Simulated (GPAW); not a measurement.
# VSe (Pm-3m) in GPAW: single point with PBE+U

Aim: the single point of VSe with PBE+U.

Program: GPAW 26.7.0. These are calculated values, not measurements. Logs are shortened: lines on timing, memory, paths and dates and some standing lists are left out, and cuts for length are marked. The log counts tension as positive stress, the text compression.

## Step 1: The structure

It takes space group Pm-3m (No. 221, cubic). The conventional cell has a = 3.320 Å, b = 3.320 Å, c = 3.320 Å, α = 90.00°, β = 90.00°, γ = 90.00°. V (site symmetry m-3m) is surrounded by 8 Se at 2.87 Å. Se (site symmetry m-3m) has 8 V at 2.87 Å as nearest neighbours.

The cell comes from a database or a generator and needn't be the stable form of this composition.

## Step 2: Single point, PBE+U

Contents of run.py:

```python
from ase import Atoms
from ase.dft.bandgap import bandgap
from ase.io import write
from ase.units import GPa
from gpaw import GPAW, PW

atoms = Atoms(['V', 'Se'],
              cell=[[3.31951417, 0.0, 0.0],
                    [0.0, 3.31951417, 0.0],
                    [0.0, 0.0, 3.31951417]],
              scaled_positions=[[0.0, 0.0, 0.0],
                                [0.5, 0.5, 0.5]],
              pbc=True)

calc = GPAW(mode=PW(600),
            xc='PBE',
            kpts={'size': (6, 6, 6), 'gamma': True},
            occupations={'name': 'methfessel-paxton', 'order': 0, 'width': 0.05},
            setups={'V': ':d,2.0'},
            nbands=20,
            convergence={'density': 1e-05, 'energy': 1e-05},
            maxiter=150,
            txt='gpaw.txt')
atoms.calc = calc
energy = atoms.get_potential_energy()
forces = atoms.get_forces()
stress = atoms.get_stress()
calc.write('gs.gpw')
write('result.traj', atoms)
print(f'Energy: {energy:.6f} eV')
print('Forces (eV/A):')
print(forces.round(4))
print('Stress (GPa):', (stress / GPa).round(3))
print('Fermi level:', round(calc.get_fermi_level(), 4), 'eV')
print(f'Gap: {bandgap(calc)[0]:.4f} eV, direct: {bandgap(calc, direct=True)[0]:.4f} eV')
```

Potentials or basis: GPAW PAW data sets (gpaw-data 1.2.1), pw.

Run with:

```bash
$ OMP_NUM_THREADS=1 python run.py
```

gpaw.txt:

```text
__  _  _
 | _ |_)|_||  |
 |__||  | ||/\| - 26.7.0

Input parameters:
  mode=PW(ecut=600.0),
  convergence={'density': 1e-05, 'energy': 1e-05},
  kpts=MonkhorstPack(size=(6, 6, 6), gamma=True),
  maxiter=150,
  nbands=20,
  occupations=Occupations(name='methfessel-paxton', order=0, width=0.05),
  setups={'V': ':d,2.0'},
  xc=XC(name='PBE')

Diagonalizing LCAO Hamiltonian
Converting LCAO to pw mode
   .-------.
  /|       |
 * |       |
 | |  Se   |
 | .-------.
 |/       /
 V-------*

Atoms  # Å, Bohr magnetons
|   | symbol |        x |        y |        z |    initial magnetic moments |
|---|--------|----------|----------|----------|-----------------------------|
| 0 |      V | 0.000000 | 0.000000 | 0.000000 | ( 0.0000,  0.0000,  0.0000) |
| 1 |     Se | 1.659757 | 1.659757 | 1.659757 | ( 0.0000,  0.0000,  0.0000) |

Unit cell  # Å
| periodic |        x |        y |        z |  lengths |    angles |
|----------|----------|----------|----------|----------|-----------|
|      yes | 3.319514 | 0.000000 | 0.000000 | 3.319514 | 90.000000 |
|      yes | 0.000000 | 3.319514 | 0.000000 | 3.319514 | 90.000000 |
|      yes | 0.000000 | 0.000000 | 3.319514 | 3.319514 | 90.000000 |

Number of symmetries: 48
Symmetry operations  # r_c * U_cc + t_c -> r_c
|    | kind |            matrix            |
|----|------|------------------------------|
|  0 |  E   |  1, 0, 0,  0, 1, 0,  0, 0, 1 |
|  1 |  σ   |  1, 0, 0,  0, 1, 0,  0, 0,-1 |
|  2 |  σ   |  1, 0, 0,  0, 0, 1,  0, 1, 0 |
|  3 |  C4  |  1, 0, 0,  0, 0, 1,  0,-1, 0 |
|  4 |  C4  |  1, 0, 0,  0, 0,-1,  0, 1, 0 |
|  5 |  σ   |  1, 0, 0,  0, 0,-1,  0,-1, 0 |
|  6 |  σ   |  1, 0, 0,  0,-1, 0,  0, 0, 1 |
|  7 |  C2  |  1, 0, 0,  0,-1, 0,  0, 0,-1 |
|  8 |  σ   |  0, 1, 0,  1, 0, 0,  0, 0, 1 |
|  9 |  C2  |  0, 1, 0,  1, 0, 0,  0, 0,-1 |
| 10 |  C3  |  0, 1, 0,  0, 0, 1,  1, 0, 0 |
| 11 |  S6  |  0, 1, 0,  0, 0, 1, -1, 0, 0 |
| 12 |  S6  |  0, 1, 0,  0, 0,-1,  1, 0, 0 |
| 13 |  C3  |  0, 1, 0,  0, 0,-1, -1, 0, 0 |
| 14 |  C4  |  0, 1, 0, -1, 0, 0,  0, 0, 1 |
| 15 |  S4  |  0, 1, 0, -1, 0, 0,  0, 0,-1 |
| 16 |  C3  |  0, 0, 1,  1, 0, 0,  0, 1, 0 |
| 17 |  S6  |  0, 0, 1,  1, 0, 0,  0,-1, 0 |
| 18 |  σ   |  0, 0, 1,  0, 1, 0,  1, 0, 0 |
| 19 |  C4  |  0, 0, 1,  0, 1, 0, -1, 0, 0 |
| 20 |  C2  |  0, 0, 1,  0,-1, 0,  1, 0, 0 |
| 21 |  S4  |  0, 0, 1,  0,-1, 0, -1, 0, 0 |
| 22 |  S6  |  0, 0, 1, -1, 0, 0,  0, 1, 0 |
| 23 |  C3  |  0, 0, 1, -1, 0, 0,  0,-1, 0 |
| 24 |  S6  |  0, 0,-1,  1, 0, 0,  0, 1, 0 |
| 25 |  C3  |  0, 0,-1,  1, 0, 0,  0,-1, 0 |
| 26 |  C4  |  0, 0,-1,  0, 1, 0,  1, 0, 0 |
| 27 |  σ   |  0, 0,-1,  0, 1, 0, -1, 0, 0 |
| 28 |  S4  |  0, 0,-1,  0,-1, 0,  1, 0, 0 |
| 29 |  C2  |  0, 0,-1,  0,-1, 0, -1, 0, 0 |
| 30 |  C3  |  0, 0,-1, -1, 0, 0,  0, 1, 0 |
| 31 |  S6  |  0, 0,-1, -1, 0, 0,  0,-1, 0 |
| 32 |  C4  |  0,-1, 0,  1, 0, 0,  0, 0, 1 |
| 33 |  S4  |  0,-1, 0,  1, 0, 0,  0, 0,-1 |
| 34 |  S6  |  0,-1, 0,  0, 0, 1,  1, 0, 0 |
| 35 |  C3  |  0,-1, 0,  0, 0, 1, -1, 0, 0 |
| 36 |  C3  |  0,-1, 0,  0, 0,-1,  1, 0, 0 |
| 37 |  S6  |  0,-1, 0,  0, 0,-1, -1, 0, 0 |
| 38 |  σ   |  0,-1, 0, -1, 0, 0,  0, 0, 1 |
| 39 |  C2  |  0,-1, 0, -1, 0, 0,  0, 0,-1 |
| 40 |  σ   | -1, 0, 0,  0, 1, 0,  0, 0, 1 |
| 41 |  C2  | -1, 0, 0,  0, 1, 0,  0, 0,-1 |
| 42 |  C2  | -1, 0, 0,  0, 0, 1,  0, 1, 0 |
| 43 |  S4  | -1, 0, 0,  0, 0, 1,  0,-1, 0 |
| 44 |  S4  | -1, 0, 0,  0, 0,-1,  0, 1, 0 |
| 45 |  C2  | -1, 0, 0,  0, 0,-1,  0,-1, 0 |
| 46 |  C2  | -1, 0, 0,  0,-1, 0,  0, 0, 1 |
| 47 |  i   | -1, 0, 0,  0,-1, 0,  0, 0,-1 |

BZ-sampling:
  Number of BZ points: 216
  Number of IBZ points: 20

  Monkhorst-Pack size: [6, 6, 6]
  Monkhorst-Pack shift: [0.08333333333333333, 0.08333333333333333, 0.08333333333333333]

K-points  # in reciprocal-cell coordinates
|     |                                coordinates |     weight |
|-----|--------------------------------------------|------------|
|   0 | (  0.00000000,   0.00000000,   0.00000000) | 0.00462963 |
|   1 | (  0.16666667,   0.00000000,   0.00000000) | 0.02777778 |
|   2 | (  0.16666667,   0.16666667,   0.00000000) | 0.05555556 |
|   3 | (  0.16666667,   0.16666667,   0.16666667) | 0.03703704 |
|   4 | (  0.33333333,   0.00000000,   0.00000000) | 0.02777778 |
|   5 | (  0.33333333,   0.16666667,   0.00000000) | 0.11111111 |
|   6 | (  0.33333333,   0.16666667,   0.16666667) | 0.11111111 |
|   7 | (  0.33333333,   0.33333333,   0.00000000) | 0.05555556 |
|   8 | (  0.33333333,   0.33333333,   0.16666667) | 0.11111111 |
|   9 | (  0.33333333,   0.33333333,   0.33333333) | 0.03703704 |
| ... |                                            |            |
|  19 | (  0.50000000,   0.50000000,   0.50000000) | 0.00462963 |

Plane wave coefficients: 1233
Cutoff: 600.0 eV

Spin-components: 1 (collinear spins)
Bands:           20
Projectors:      11
Spin-degeneracy: 2
Datatype:        complex128

Parallelization:
  kpt:    1
  domain: 1
  band:   1

Density:
  Valence electrons: 19.0
  Components: 1
  Grid points: [20 20 20]
  Charge: 0.0  # |e|

Potential:
  Grid points: [20 20 20]

species:
  V:
    name:    Vanadium
    Z:       23.0
    valence: 13
    core:    10
    charge:  0.0  # [|e|]
    Hubbard: {U: 2.0,  # eV
              l: 2,
              scale: True}
    compensation charges:
      type: gauss
      rc: 0.37  # [Å]
      lmax: 2
    cutoffs:
      filter: 2.14  # [Å]
      core: 0.96  # [Å]
    projectors
    | kind |    occ | energy [eV] | rcut [Å] |
    |------|--------|-------------|----------|
    |   3s |  2.000 |     -70.222 |    1.254 |
    |   4s |  2.000 |      -4.702 |    1.254 |
    |   3p |  6.000 |     -44.043 |    1.281 |
    |   4p |  0.000 |      -1.444 |    1.281 |
    |   3d |  3.000 |      -5.164 |    1.169 |
    |    d |        |      22.047 |    1.169 |

    Using partial waves for V as LCAO basis

  Se:
    name:    Selenium
    Z:       34.0
    valence: 6
    core:    28
    charge:  0.0  # [|e|]
    compensation charges:
      type: gauss
      rc: 0.27  # [Å]
      lmax: 2
    cutoffs:
      filter: 1.77  # [Å]
      core: 2.67  # [Å]
    projectors
    | kind |    occ | energy [eV] | rcut [Å] |
    |------|--------|-------------|----------|
    |   4s |  2.000 |     -17.277 |    0.847 |
    |   4p |  4.000 |      -6.512 |    1.005 |
    |    s |        |       9.935 |    0.847 |
    |    p |        |      20.699 |    1.005 |
    |    d |        |       0.000 |    0.847 |

    Using partial waves for Se as LCAO basis

Reference energy: -91924.027693  # eV

eigensolver:
  PPCG
  Converge bands: occupied
  niter=2

density mixing:
  MSR1-Mixer
  Pratt-step length: 0.05
  Maximum mixing coefficient: 0.75
  Old densities: 10
  SVD Regularization: 0.005
  Good broyden scale: 1.0
  Trust region scale: 1.0
  Backstep threshold: 4.0
  History deletion threshold: 6.0
  Fourier metric: weight=20.0, sigma=0.015

occupation numbers:
  Methfessel-Paxton:
    width: 0.0500  # eV
    order: 0

poisson solver:
  ecut: 4800.0  # eV

xc functional:
  name: PBE with 2 nearest neighbor stencil

convergence criteria:
- Maximum integral of absolute [dens]ity change: 1e-05 electrons / valence electron
- Maximum [total energy] change in last 3 cyles: 1e-05 eV / valence electron
- Maximum integral of absolute [eigenst]ate change: 4e-08 eV^2 / valence electron
maximum number of iterations: 150

SCF iterations
|iter     | |      energy | eigst |  dens |
|---------|-|-------------|-------|-------|
|iter:   1| |   -9.742671 | +0.23 |       |
|iter:   2| |   -9.734630 | -2.22 | -1.43 |
|iter:   3| |   -9.776096 | -2.47 | -1.49 |
|iter:   4| |   -9.871963 | -2.73 | -1.75 |
|iter:   5| |   -9.933465 | -3.26 | -2.01 |
|iter:   6| |   -9.966217 | -3.35 | -2.13 |
|iter:   7| |   -9.968445 | -4.36 | -2.40 |
|iter:   8| |   -9.968687 | -4.61 | -2.72 |
|iter:   9| |   -9.968691 | -6.59 | -3.59 |
|iter:  10| |   -9.968690c| -7.87c| -4.35 |
|iter:  11| |   -9.968691c| -8.18c| -5.02c|

Converged in 11 steps
Energy contributions relative to reference atoms: (reference = -91924.027693)

Energy contributions:
  Kinetic:          -5.346055
  Coulomb:           4.406218
  Zero:              0.086378
  External:          0.000000
  Xc:               -9.113434
  Entropy:          -0.003596
  Spinorbit:         0.000000
  ----------------------------
  Free energy:      -9.970489
  Extrapolated:     -9.968691

dipole moment: (-7.908041, -7.908041, -7.908041)  # |e|*Ang

Fermi level: 8.680
Eigenvalues  # (at kpt = [0.000, 0.000, 0.000])
| band index |      eig [eV] | occ [0-2] |
|------------|---------------|-----------|
|          0 |       -56.414 |     2.000 |
|        ... |               |           |
|          2 |       -30.239 |     2.000 |
|          3 |       -30.239 |     2.000 |
|          4 |        -6.399 |     2.000 |
|          5 |         6.662 |     2.000 |
|          6 |         6.662 |     2.000 |
|          7 |         7.117 |     2.000 |
[... 8 lines left out ...]
|         16 |        23.174 |     0.000 |
|         17 |        23.174 |     0.000 |
|        ... |               |           |
|         19 |        24.815 |     0.000 |

No gap
No difference between direct/indirect transitions

Forces  # eV/Ang
|        x |        y |        z |
|----------|----------|----------|
| -0.00000 | -0.00000 | -0.00000 |  # V    0
| -0.00000 | -0.00000 | -0.00000 |  # Se   1

Stress tensor  # eV/Ang^3
|        x |        y |        z |
|----------|----------|----------|
| 0.084223 | 0.000000 | 0.000000 |
| 0.000000 | 0.084223 | 0.000000 |
| 0.000000 | 0.000000 | 0.084223 |

# Writing to gs.gpw (mode='')
```

Wall time 7.7 s (1 thread of Arm Neoverse V2, shared host); peak memory 0.14 GiB.

What came out:

- Free energy: -9.9705 eV
- Pressure: -13.5 GPa
- Band gap on the k mesh: none (metal or under the smearing width)

Caveat: the run has no spin polarisation; U without spin polarisation on a metal has little footing.
